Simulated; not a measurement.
# Two states of Ba2CrPtF11

```xyz
15
Lattice="-0.0745 5.8664 0.0704 5.9584 -0.0745 -0.0071 2.9508 2.8082 -7.0737" Properties=species:S:1:pos:R:3 pbc="T T T"
Cr    5.7004    5.9169   -5.4229
F     4.2321    4.3040   -1.7414
F     1.3613    4.0677   -1.8549
F     1.6278    1.7478   -1.6944
F     4.3101    1.5349   -1.6509
F     7.1895    4.5279   -5.3020
F     4.5793    4.4377   -5.2892
F     4.6040    7.2691   -5.2937
F     7.3554    6.9640   -4.9384
F     2.9328    3.0204   -3.4145
F     5.6167    5.5823   -3.5365
F     2.8917    2.9399   -0.0638
Ba    3.0253    6.0080   -3.2152
Ba    6.0859    2.8274   -3.6928
Pt   -0.0016    5.5930   -0.0148
```

Single point with r2SCAN, with U_eff = 6.28 eV on Cr d (all-electron-ortho-atomic projectors). Cutoff 500 eV, PAW datasets, 4×4×3 Γ-centred k mesh, fermi-dirac filling (width 0.1157 eV).

State A: Cr1 up, F2 down, F3 down, F4 down, F5 down, F10 down, Pt15 down (collinear spin). State B: no moments (no spin polarisation).

Which state is lower, and how do they differ?

State A is lower by 210.9 meV an atom at zero smearing; in free energy at this smearing B lies +200.8 meV an atom from A.

| state | free energy (meV/atom) | largest moment in a small sphere (μB) | net moment (μB/cell) | gap on mesh (eV) | pressure (GPa) | largest force (eV/Å) |
| --- | --- | --- | --- | --- | --- | --- |
| A | 0.0 | 2.13 | 1.00 | 0.10 | 0.6 | 6.70 |
| B | 200.8 | 0.00 | 0.00 | metal | -2.2 | 7.59 |

Origin: a cell with a point defect, so it need not be a known compound. Caveats: another magnetic order, which this cell may not hold, can open a gap; atoms or cell far from equilibrium; the gap is not wide against the smearing; odd electron count without spin polarisation, so a magnetic state may lie lower.

Time and hardware: of two timed runs behind this (inputs of 15 atoms), the shorter took 1.9 min of wall time and the longer 3 min, on 2 threads (processor not recorded). The program was a development build.
